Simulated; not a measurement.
The calculation used DFT PBE, scalar-relativistic, plane waves, PAW. All cells share a 420 eV cutoff and Γ-centred k meshes spaced about 0.3 Å⁻¹ or finer (0.25 for metals, 2π included). Collinear spin in cells that started with moments and kept them past the coarse steps, no spin elsewhere.

Temperature and zero-point effects are left out. All come from trial cells, and lower structures may exist.

**Question.** These unrelaxed guesses for ScF are each relaxed within their symmetry. Order them by the energy at which they end, lowest first.
1.

Space group P4/nmm:1 (No. 129). a = 3.600 Å, b = 3.600 Å, c = 4.500 Å, α = 90.00°, β = 90.00°, γ = 90.00°
```
atom  site  symmetry       x       y       z
  Sc    2c       4mm  0.5000  0.0000  0.7200
   F    2a      -4m2  0.5000  0.5000  0.0000
```

2.

Space group R-3m:H (No. 166). a = 3.250 Å, b = 3.250 Å, c = 20.400 Å, α = 90.00°, β = 90.00°, γ = 120.00°
```csv
atom,site,symmetry,x,y,z
Sc,6c,3m,0.6667,0.3333,0.0613
F,6c,3m,0.0000,0.0000,0.1150
```

3.

Space group P2_1/m (No. 11). a = 3.427 Å, b = 3.424 Å, c = 4.807 Å, α = 90.00°, β = 90.30°, γ = 90.00°
```tsv
atom	site	symmetry	x	y	z
Sc	2e	m	0.7486	0.2500	0.2366
F	2e	m	0.7517	0.2500	0.7371
```

**Answer.** 2 (ends in R-3m, 0 meV/atom), 1 (ends in P4/nmm, litharge type, 28 meV/atom), 3 (ends in P4/nmm, 126 meV/atom).

No dispersion correction is applied, so the spacing and binding between layers, chains or molecules are poorly described (R-3m), and this can change margins and order among such cells. Another magnetic order may lie lower. Cells relaxed within their symmetry can be saddle points. Some structure types and database cells were kept out of the candidates from the start, so a known form may be missing.

Time and hardware: 6 of the runs behind this (PBE cell relaxation; inputs of 4 atoms) took 14 s to 11 min of wall time each (median 51 s), on one thread of Intel Xeon Platinum 8375C (Ice Lake). Launch command: `dft run input.yaml --threads 1 --pin off --max-ram 2560MiB --backend cpu --events-out ev --progress --plain --runs-dir out`. The hosts were shared with other jobs. The program was a development build.
